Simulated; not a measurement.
# NiSe2: a single-point run

Wanted: a converged single-point run for NiSe2, and a check of what comes out. The structure is shown as the input types it. The cell is built on a prototype (fluorite) and needn't be the phase found in nature.

Program: an electronic-structure code. Level of theory: density functional or hybrid calculation with the settings of its input, plane waves (as first typed). These are calculated values, not measurements.

1 further run of the same task is left out (it didn't finish).

## (1) The structure to begin with

The structure is cubic, space group Fm-3m (No. 225). The conventional cell has a = 6.006 Å, b = 6.006 Å, c = 6.006 Å, α = 90.00°, β = 90.00°, γ = 90.00°. Ni (site symmetry m-3m) has 8 Se at 2.60 Å as nearest neighbours. Around Se (site symmetry -43m) lie 4 Ni at 2.60 Å.

Structure file:

```cif
data_structure
_symmetry_space_group_name_H-M 'Fm-3m'
_symmetry_Int_Tables_number 225
_cell_length_a 6.0057
_cell_length_b 6.0057
_cell_length_c 6.0057
_cell_angle_alpha 90.000
_cell_angle_beta 90.000
_cell_angle_gamma 90.000
_cell_volume 216.61
loop_
_atom_site_label
_atom_site_type_symbol
_atom_site_symmetry_multiplicity
_atom_site_Wyckoff_symbol
_atom_site_fract_x
_atom_site_fract_y
_atom_site_fract_z
_atom_site_occupancy
Ni1 Ni 4 a 0.00000 0.00000 0.00000 1
Se1 Se 8 c 0.25000 0.75000 0.75000 1
```

## (2) Input and run

The input, input.yaml:

```yaml
crystal:
  lattice:
    - [0.0, 3.0028279541, 3.0028279541]
    - [3.0028279541, 0.0, 3.0028279541]
    - [3.0028279541, 3.0028279541, 0.0]
  atoms:
    - { symbol: Ni, position: [0.0, 0.0, 0.0] }
    - { symbol: Se, position: [0.25, 0.25, 0.25] }
    - { symbol: Se, position: [0.75, 0.75, 0.75] }
kpoints:
  mp_grid: { grid: [6, 6, 6] }
hamiltonian:
  xc: pbe
scf:
  occupations: { method: fermi_dirac, width: 0.02 }
  n_extra_bands: 4
  max_iter: 89
output:
  forces: true
  stress: true
  eigenvalues: true
basis:
  ecutrho_ratio: 2
```

The run is started by

```sh
> dft run input.yaml --threads 4 --pin off --max-ram 3686MiB --backend cpu --events-out ev --progress --plain --runs-dir out
```

What happens when this is run?

The run converged and reported no error, with warnings (cutoff below recommended). Its log warns: «basis.ecutrho_ratio = 2 (ecutrho = 840 eV) is below the records' recommended 1680 eV»

Look at the input: basis.ecutrho_ratio is 2. The density grid can't hold the products of the orbitals.

The test: delete basis.ecutrho_ratio (the default then holds).

Timing: of two timed runs behind this (inputs of 3 atoms), the shorter needed 0.83 s of wall time and the longer 1.1 s, on 4 threads (processor not recorded). Of these: PBE single point, 0.83 s. The program was a development build.
